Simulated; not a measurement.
# ThAs2: finding the volume of zero pressure

The task here is to estimate one member of a computed series from the others.

Program: an electronic-structure code. Level of theory: DFT PBE, scalar-relativistic, plane waves, PAW. These are calculated values, not measurements.

### Starting point

The structure is tetragonal, space group P4/nmm (No. 129). The conventional cell has a = 4.401 Å, b = 4.401 Å, c = 7.760 Å, α = 90.00°, β = 90.00°, γ = 90.00°. Around Th (site symmetry 4mm) lie 9 As at 2.72 to 3.44 Å. As (site symmetry 4mm) has 5 Th at 3.31 to 3.44 Å as nearest neighbours. Around As (site symmetry -4m2) lie 4 Th at 2.72 Å.

Structure file:

```
Th As
1.0
     4.40137    0.00000    0.00000
     0.00000    4.40137    0.00000
     0.00000    0.00000    7.75969
Th As
2 4
Cartesian
  2.2007 0.0000 1.5969
  0.0000 2.2007 6.1627
  2.2007 0.0000 5.0415
  0.0000 2.2007 2.7182
  0.0000 0.0000 0.0000
  2.2007 2.2007 0.0000
```

The first run:

Contents of input.yaml:

```yaml
crystal:
  lattice:
    - [4.4013698139, 0.0, 0.0]
    - [0.0, 4.4013698139, 0.0]
    - [0.0, 0.0, 7.7596899444]
  atoms:
    - { symbol: Th, position: [0.5, 0.0, 0.2058] }
    - { symbol: Th, position: [0.0, 0.5, 0.7942] }
    - { symbol: As, position: [0.5, 0.0, 0.6497] }
    - { symbol: As, position: [0.0, 0.5, 0.3503] }
    - { symbol: As, position: [0.0, 0.0, 0.0] }
    - { symbol: As, position: [0.5, 0.5, 0.0] }
basis:
  ecutwfc: 420
kpoints:
  mp_grid: { grid: [4, 4, 4] }
hamiltonian:
  xc: pbe
scf:
  occupations: { method: gaussian, width: 0.1 }
output:
  forces: true
  stress: true
  eigenvalues: true
relax:
  adjacent_minimum: "off"
  f_tol: 0.03
  max_steps: 40
  cell: { stress_tol: 0.3, fix: [volume] }
```

The run is started by

```
$ dft run input.yaml --threads 2 --pin off --max-ram 5632MiB --backend cpu --events-out ev --progress --plain --runs-dir out
```

Among the steps run: Coarse mesh, 25.05 Å³/atom; Coarse mesh, 24.57 Å³/atom; Coarse mesh, 24.19 Å³/atom; Fine mesh, 24.19 Å³/atom; Fine mesh, 24.29 Å³/atom; Fine mesh, 24.22 Å³/atom.

One table of the session follows, with a row left open; its other results are not shown here.

It belongs to the step «Pressure against volume». 

| mesh | volume (Å³/atom) | pressure (GPa) |
| --- | --- | --- |
| 4×4×4 | 25.054 | -2.87 |
| 4×4×4 | 24.575 | -1.35 |
| 4×4×4 | 24.189 | 0.08 |
| 10×10×4 | 24.189 | ? |
| 10×10×4 | 24.285 | -0.24 |
| 10×10×4 | 24.223 | 0.00 |

Estimate the missing values for 10×10×4, 24.189.

As computed: pressure (GPa): 0.13. In the column «pressure (GPa)» it is the highest.

Run times: 6 timed runs behind this (PBE fixed-volume relaxation; inputs of 6 atoms) needed 9.6 to 86 s of wall time each (median 35 s), on 2 threads of Arm Neoverse V1. The hosts were shared with other jobs. The program was a development build.
